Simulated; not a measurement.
**Relaxing ScBe₂**

All numbers below come from DFT PBE, scalar-relativistic, plane waves, PAW. Cutoff 420 eV, Γ-centred k mesh, Gaussian smearing, no spin polarisation in the final step.

The start is a random cell of ScBe₂ with space group P3m1 (No. 156), drawn with lower limits on the distances.

```xyz
6
Lattice="4.1911 0.0000 0.0000 -2.0955 3.6296 0.0000 0.0000 0.0000 4.9297" Properties=species:S:1:pos:R:3 pbc="T T T"
Sc    0.0000    2.4197    3.7719
Sc    0.0000    2.4197    0.9924
Be    2.0955    0.0000    2.2177
Be   -1.0478    1.8148    2.2177
Be    1.0478    1.8148    2.2177
Be    0.0000    0.0000    0.0886
```

Steps on the 6×6×4 mesh (6 atoms). 12 of 20 steps are shown, and the free energy counts from the last. Trial steps that were taken back and renewals of the plane-wave basis can be among the rows.

```
step  ΔF (meV/atom) V (Å³/atom) P (GPa) largest force component (eV/Å)
   1         2067.0        12.50    47.30                          16.176
   3          933.9        13.89    22.71                           3.607
   4          720.5        14.67    15.60                           1.149
   6          452.5        15.41     9.24                           0.172
   8          283.7        15.56     6.62                           0.207
  10          221.2        16.70    -0.67                           0.321
  11          219.1        16.48     0.10                           0.139
  13          218.8        16.49     0.01                           0.003
  15           89.7        16.72     3.76                           0.031
  17           22.6        17.06     2.00                           0.084
  18            5.1        17.26     1.19                           0.074
  20            0.0        17.61     0.09                           0.013
```

A final relaxation ran on a 12×12×6 mesh. The relaxed crystal, P-6m2 (No. 187):

Space group P-6m2 (No. 187). a = 3.825 Å, b = 3.825 Å, c = 8.349 Å, α = 90.00°, β = 90.00°, γ = 120.00°
| atom | site | symmetry | x | y | z |
| --- | --- | --- | --- | --- | --- |
| Sc | 2g | 3m. | 0.0000 | 0.0000 | 0.2997 |
| Be | 3j | mm2 | 0.1682 | 0.3365 | 0.0000 |
| Be | 1f | -6m2 | 0.6667 | 0.3333 | 0.5000 |

```json
{
 "Volume per atom": "17.63 Å³",
 "Density": "1.98 g/cm³",
 "Energy over the elements": "0.70 eV/atom",
 "Gap on the 12×12×6 mesh": "0 eV (a metal)"
}
```

Energies over the elements count from the elements' standard structures at the same level, with no empirical corrections.

The final run used a 12×12×6 mesh on its 6-atom cell and 0.10 eV smearing. For metals, differences of a few meV/atom aren't resolved.

A structure relaxed within its symmetry needn't be a true minimum.

Cost: 2 runs of about 1.5 core-minutes in all, on Intel Xeon 6975P-C (Granite Rapids) (shared hosts).